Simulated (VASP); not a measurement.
# Si2HC2 in VASP: a series of runs, part 3 of 3

VASP 6.6.1.

## (5) Single point, PBE+D3(BJ)

INCAR

```
  PREC = Accurate
  ENCUT = 520
  EDIFF = 1E-7
  ISMEAR = 0
  SIGMA = 0.05
  LREAL = F
  LASPH = T
  NELM = 60
  ALGO = Fast
  ISIF = 2
  LWAVE = F
  LCHARG = F
  LDIPOL = T
  IDIPOL = 3
  DIPOL = 0.5 0.5 0.262
  GGA = PE
  IVDW = 12
  NBANDS = 28
```

KPOINTS

```
regular mesh
0
Gamma
  6 6 1
```

POSCAR

```
Si2HC2
1.0
    6.1824279993     -0.0000000001      0.0000000000
   -3.0912139996      5.3541397045      0.0000000000
    0.0000000000      0.0000000000     18.0000000000
C Si H
4 4 2
Direct
    0.1666666667      0.3333333333      0.2222222222
    0.1666666667      0.8333333333      0.2222222222
    0.6666666667      0.3333333333      0.2222222222
    0.6666666667      0.8333333333      0.2222222222
    0.3333333333      0.1666666667      0.2222222222
    0.3333333333      0.6666666667      0.2222222222
    0.8333333333      0.1666666667      0.2222222222
    0.8333333333      0.6666666667      0.2222222222
    0.4256764494      0.5000000000      0.4222222222
    0.5743235506      0.5000000000      0.4222222222
```

Potentials or basis: VASP PAW PBE potentials, release 64 (C, Si, H).

Started as:

```bash
cat potpaw_PBE.64/C/POTCAR potpaw_PBE.64/Si/POTCAR potpaw_PBE.64/H/POTCAR > POTCAR
mpirun -np 1 vasp_std > vasp.out
```

OUTCAR:

```text
PREC = Accurate
   ENCUT = 520
   EDIFF = 1E-7
   ISMEAR = 0
   LREAL = F
   LASPH = T
   NELM = 60
   ISIF = 2
   GGA = PE
   IVDW = 12
 IVDW          = 12

 ion  position               nearest neighbor table
   1  0.167  0.333  0.222-   5 1.78   7 1.78   6 1.78
   2  0.167  0.833  0.222-   6 1.78   8 1.78   5 1.78
   3  0.667  0.333  0.222-   7 1.78   5 1.78   8 1.78
   4  0.667  0.833  0.222-   8 1.78   6 1.78   7 1.78
   5  0.333  0.167  0.222-   1 1.78   3 1.78   2 1.78   8 3.09   8 3.09   7 3.09   7 3.09   6 3.09
                             6 3.09
   6  0.333  0.667  0.222-   2 1.78   4 1.78   1 1.78   7 3.09   7 3.09   8 3.09   8 3.09   5 3.09
                             5 3.09
   7  0.833  0.167  0.222-   3 1.78   1 1.78   4 1.78   6 3.09   6 3.09   5 3.09   5 3.09   8 3.09
                             8 3.09
   8  0.833  0.667  0.222-   4 1.78   2 1.78   3 1.78   5 3.09   5 3.09   6 3.09   6 3.09   7 3.09
                             7 3.09
   9  0.426  0.500  0.422-
  10  0.574  0.500  0.422-

  LATTYP: Found a hexagonal cell.
 ALAT       =     6.1824279993
 C/A-ratio  =     2.9114774975

  Lattice vectors:

 A1 = (   6.1824279993,  -0.0000000001,   0.0000000000)
 A2 = (  -3.0912139996,   5.3541397045,   0.0000000000)
 A3 = (   0.0000000000,   0.0000000000,  18.0000000000)

Analysis of symmetry for initial positions (statically):
=====================================================================
 Subroutine PRICEL returns:
 Original cell was already a primitive cell.

 Routine SETGRP: Setting up the symmetry group for a
 hexagonal supercell.

 Subroutine GETGRP returns: Found  2 space group operations
 (whereof  1 operations were pure point group operations)
 out of a pool of 24 trial point group operations.

The static configuration has the point symmetry C_1 .
 The point group associated with its full space group is C_1h.

Analysis of symmetry for dynamics (positions and initial velocities):
=====================================================================
 Subroutine PRICEL returns:
 Original cell was already a primitive cell.

 Routine SETGRP: Setting up the symmetry group for a
 hexagonal supercell.

 Subroutine GETGRP returns: Found  2 space group operations
 (whereof  1 operations were pure point group operations)
 out of a pool of 24 trial point group operations.

The dynamic configuration has the point symmetry C_1 .
 The point group associated with its full space group is C_1h.

 Subroutine INISYM returns: Found  2 space group operations
 (whereof  1 operations are pure point group operations),
 and found     1 'primitive' translations

----------------------------------------------------------------------------------------

                                     Primitive cell

  volume of cell :     595.8285

  direct lattice vectors                    reciprocal lattice vectors
     6.182427999 -0.000000000  0.000000000     0.161748750  0.093385684  0.000000000
    -3.091214000  5.354139704  0.000000000     0.000000000  0.186771369  0.000000000
     0.000000000  0.000000000 18.000000000     0.000000000  0.000000000  0.055555556

  length of vectors
     6.182427999  6.182427999 18.000000000     0.186771369  0.186771369  0.055555556
[... 74 lines left out ...]
   NGXF,Y,Z  is equivalent  to a cutoff of  25.81, 25.81, 25.86 a.u.
 SYSTEM =  unknown system
   PREC   = accura    normal or accurate (medium, high low for compatibility)
   ISTART =      0    job   : 0-new  1-cont  2-samecut
   ICHARG =      2    charge: 1-file 2-atom 10-const
   ISPIN  =      1    spin polarized calculation?
   LNONCOLLINEAR =      F non collinear calculations
   LSORBIT =      F    spin-orbit coupling
   LASPH  =      T    aspherical Exc in radial PAW
   ENCUT  =  520.0 eV  38.22 Ry    6.18 a.u.  11.50 11.50 33.47*2*pi/ulx,y,z
   NELM   =     60;   NELMIN=  2; NELMDL= -5     # of ELM steps
   EDIFF  = 0.1E-06   stopping-criterion for ELM
   LREAL  =      F    real-space projection
   EDIFFG = 0.1E-05   stopping-criterion for IOM
   NSW    =      0    number of steps for IOM
   IBRION =     -1    ionic relax: 0-MD 1-quasi-New 2-CG
   NFREE  =      0    steps in history (QN), initial steepest desc. (CG)
   ISIF   =      2    stress and relaxation
   ISYM   =      2    0-nonsym 1-usesym 2-fastsym
   POTIM  = 0.5000    time-step for ionic-motion
   TEBEG  =    0.0;   TEEND  =   0.0 temperature during run
   PSTRESS=    0.0 pullay stress
   NELECT =      34.0000    total number of electrons
   NUPDOWN=      -1.0000    fix difference up-down
   EMIN   =  10.00;   EMAX   =-10.00  energy-range for DOS
   EFERMI =   0.00;   METHOD = LEGACY
   ISMEAR =     0;   SIGMA  =   0.05  broadening in eV -4-tet -1-fermi 0-gaus
   EFERMI_NEDOS =   21; number of points for ismear=-14 and -15
   IALGO  =     68    algorithm
   IMIX   =      4    mixing-type and parameters
     AMIX     =   0.40;   BMIX     =  1.00
     AMIX_MAG =   1.60;   BMIX_MAG =  1.00
  volume/ion in A,a.u.               =      59.58       402.08
  Fermi-wavevector in a.u.,A,eV,Ry     =   0.630271  1.191040  5.404801  0.397242
  Thomas-Fermi vector in A             =   1.692847
   LORBIT       =      0    0 simple, 1 ext, 2 COOP (PROOUT), +10 PAW based schemes
   GGA     = PE    functional components
   LHFCALC =     F    Hartree Fock is set to
   AEXX    =    0.0000 exact exchange contribution
   IVDW    =    12    specifies the selected vdW correction
   LEPSILON=     F    determine dielectric tensor
   LRPA    =     F    only Hartree local field effects (RPA)
 non-spin polarized calculation
 RMM-DIIS sequential band-by-band and
 Gauss-broadening in eV      SIGMA  =   0.05
  energy-cutoff  :      520.00
  volume of cell :      595.83
 maximum number of plane-waves:     16135
 NGX is ok and might be reduce to    48
   NGX = 23   NGY = 23   NGZ = 67

 dipolmoment           0.000000      0.000000     -0.002642 electrons x Angstroem

 number of electron      34.0000001 magnetization

 dipolmoment           0.000000      0.000000      0.002016 electrons x Angstroem

 Free energy of the ion-electron system (eV)
  ---------------------------------------------------
  ext. energy  EPLUGINS =         0.00000000
  ---------------------------------------------------
  free energy    TOTEN  =       -62.64588123 eV

  energy without entropy =      -62.64588123  energy(sigma->0) =      -62.64588123

 E-fermi :  -2.8827     XC(G=0):  -2.7489

 val. band max:       -3.1322804995   @ k =   0.3333   0.3333   0.0000
 cond. band min:      -0.5955219569   @ k =   0.0000   0.0000   0.0000
 fundamental gap:      2.5367585426
 Fermi energy:        -2.8827219974

 k-point     1 :       0.0000    0.0000    0.0000
  band No.  band energies     occupation
      1     -16.8322      2.00000
      2     -13.8739      2.00000
      3     -13.8731      2.00000
      4     -13.8694      2.00000
      5     -11.0153      2.00000
      6     -11.0136      2.00000
[... 392 lines left out ...]
     27       3.4050      0.00000
     28       3.4189      0.00000

------------------------ aborting loop because EDIFF is reached ----------------------------------------

 vacuum level on the upper side and lower side of the slab       (xc-potential included)        -0.101        -0.016

 Edisp (eV)   -1.04398

 E8    (eV) :    -0.4022

  FORCE on cell =-STRESS in cart. coord.  units (eV):
  Direction    XX          YY          ZZ          XY          YZ          ZX
  --------------------------------------------------------------------------------------
  -------------------------------------------------------------------------------------
  Total      -3.29487    -0.15066    -0.23964     0.00000    -0.01583    -0.00000
  in kB      -8.85986    -0.40511    -0.64438     0.00000    -0.04257    -0.00000
  external pressure =       -3.30 kB  Pullay stress =        0.00 kB

 VOLUME and BASIS-vectors are now :
 -----------------------------------------------------------------------------
  energy-cutoff  :      520.00
  volume of cell :      595.83
      direct lattice vectors                 reciprocal lattice vectors
     6.182427999 -0.000000000  0.000000000     0.161748750  0.093385684  0.000000000
    -3.091214000  5.354139704  0.000000000     0.000000000  0.186771369  0.000000000
     0.000000000  0.000000000 18.000000000     0.000000000  0.000000000  0.055555556

 POSITION                                       TOTAL-FORCE (eV/Angst)
 -----------------------------------------------------------------------------------
      0.00000      1.78471      4.00000        -0.001104      0.001819      0.004501
     -1.54561      4.46178      4.00000        -0.000000     -0.001196      0.007453
      3.09121      1.78471      4.00000         0.001104      0.001819      0.004501
      1.54561      4.46178      4.00000         0.000000      0.001472     -0.005240
      1.54561      0.89236      4.00000         0.000000      0.008883      0.020834
     -0.00000      3.56943      4.00000         0.015098      0.000526      0.010345
      4.63682      0.89236      4.00000        -0.000000     -0.009456     -0.000113
      3.09121      3.56943      4.00000        -0.015098      0.000526      0.010345
      1.08611      2.67707      7.60000         3.432116     -0.002196     -0.026313
      2.00511      2.67707      7.60000        -3.432116     -0.002196     -0.026313
 -----------------------------------------------------------------------------------
    total drift:                               -0.000001      0.000004      0.000494

  FREE ENERGIE OF THE ION-ELECTRON SYSTEM (eV)
  ---------------------------------------------------
  free  energy   TOTEN  =       -63.6898602645 eV

  energy  without entropy=      -63.6898602645  energy(sigma->0) =      -63.68986026

 vacuum level on the upper side and lower side of the slab         1.901         1.890
```

Wall time 13 min (1 thread of Intel Xeon Platinum 8259CL at 2.50GHz (Skylake/Cascade Lake), shared host); peak memory 0.77 GiB.

What came out:

```
Free energy                : -63.6899 eV
Largest force              : 3.432 eV/Å
Band gap on the k mesh     : 2.54 eV, indirect (least direct gap 2.56 eV)
Dispersion energy per atom : -0.104 eV
```

Forces on the atoms (eV/Å):
```
C   -0.001  0.002  0.005
C    0.000 -0.001  0.007
C    0.001  0.002  0.005
C    0.000  0.001 -0.005
Si   0.000  0.009  0.021
Si   0.015  0.001  0.010
Si   0.000 -0.009  0.000
Si  -0.015  0.001  0.010
H    3.432 -0.002 -0.026
H   -3.432 -0.002 -0.026
```
